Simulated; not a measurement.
# 4 guesses for TiSiTe3 and where they end

All numbers below come from an electronic-structure code, DFT PBE, scalar-relativistic, plane waves, PAW. Settings: cutoff 420 eV, Γ-centred meshes spaced at most about 0.3 Å⁻¹, and about 0.25 Å⁻¹ or finer for metals (2π included), Gaussian smearing. Collinear spin in cells that started with moments and kept them past the coarse steps, no spin elsewhere.

Each guess was relaxed in cell and atoms at zero pressure, within the symmetry of its start. These are static total energies at zero pressure. Coordination counts Si or Te atoms around Ti (for each partner element, those within 1.25 times its shortest distance or 1.15 times the sum of covalent radii, where it is the nearest in units of that sum or under 1.3).

```tsv
guess	made from	start group	V start (Å³/atom)	end group	V end (Å³/atom)	coordination at the end	gap on mesh (eV)	largest moment (μB)	E over the lowest end (meV/atom)
1	random cell	P-6m2	27.5	P-6m2	29.4	Ti 6	0	1.3	225
2	GaFe3As type	P-6m2	24.2	?	?	?	?	?	?
3	TmBRh3 type	Pm-3m	26.3	Pm-3m	29.9	Ti 6	0	-	189
4	BaMnO3 type	P6_3/mmc	23.4	P6_3/mmc	26.9	Ti 6	0	-	0
```

Guess 2 as it starts:

```yaml
crystal:
  lattice:
    - [4.88065, 0.00000, 0.00000]
    - [-2.44033, 4.22677, 0.00000]
    - [0.00000, 0.00000, 5.85777]
  atoms:
    - { symbol: Ti, position: [0.33333, 0.66667, 0.00000] }
    - { symbol: Si, position: [0.00000, 0.00000, 0.50000] }
    - { symbol: Te, position: [0.66667, 0.33333, 0.24892] }
    - { symbol: Te, position: [0.66667, 0.33333, 0.75108] }
    - { symbol: Te, position: [0.00000, 0.00000, 0.00000] }
```

Question: Fill in the missing row: what does this guess relax into, and where does it rank?

Answer: It ends in space group P-6m2 (No. 187), with a = 4.515 Å, c = 8.051 Å, 28.4 Å³/atom and no gap, with moments up to 0.5 μB. It lies 78 meV/atom over the lowest end, above guess 4 and below guess 3. Counting Si or Te atoms around Ti, this end has Ti 3 and the lowest (guess 4) has Ti 6.

```xyz
5
Lattice="4.5153 0.0000 0.0000 -2.2577 3.9104 0.0000 0.0000 0.0000 8.0513" Properties=species:S:1:pos:R:3 pbc="T T T"
Ti    0.0000    2.6069    0.0000
Si    0.0000    0.0000    4.0256
Te    2.2577    1.3035    2.3464
Te    2.2577    1.3035    5.7049
Te    0.0000    0.0000    0.0000
```

Formation energies are uncorrected and refer to the elements' standard structures at the same level.

Question: Is the lowest end bound against the elements?

Answer: No: its formation energy is +0.16 eV/atom. A positive value: parting into the elements would lower its energy.

These runs have no spin–orbit coupling, which can matter for Te. Si stands nearly free of neighbours here, and without spin polarisation the energy of such atoms comes out too high. The reference form of Te is held partly by dispersion forces, which this level lacks. Another magnetic order may lie lower. Cells relaxed within their symmetry can be saddle points. A lower structure may well exist outside this small set. Some candidate types were left out of the draw beforehand, so a known form may be missing.

Time and hardware: 4 of the runs behind this (PBE cell relaxation; inputs of 5 to 10 atoms) needed 74 s to 17 min of wall time each, on one thread of Intel Xeon at 2.5 GHz (Skylake/Cascade Lake). Launch command: `dft run input.yaml --threads 1 --pin off --max-ram 2560MiB --backend cpu --events-out ev --progress --plain --runs-dir out`. The hosts were shared with other jobs. The program was a development build.
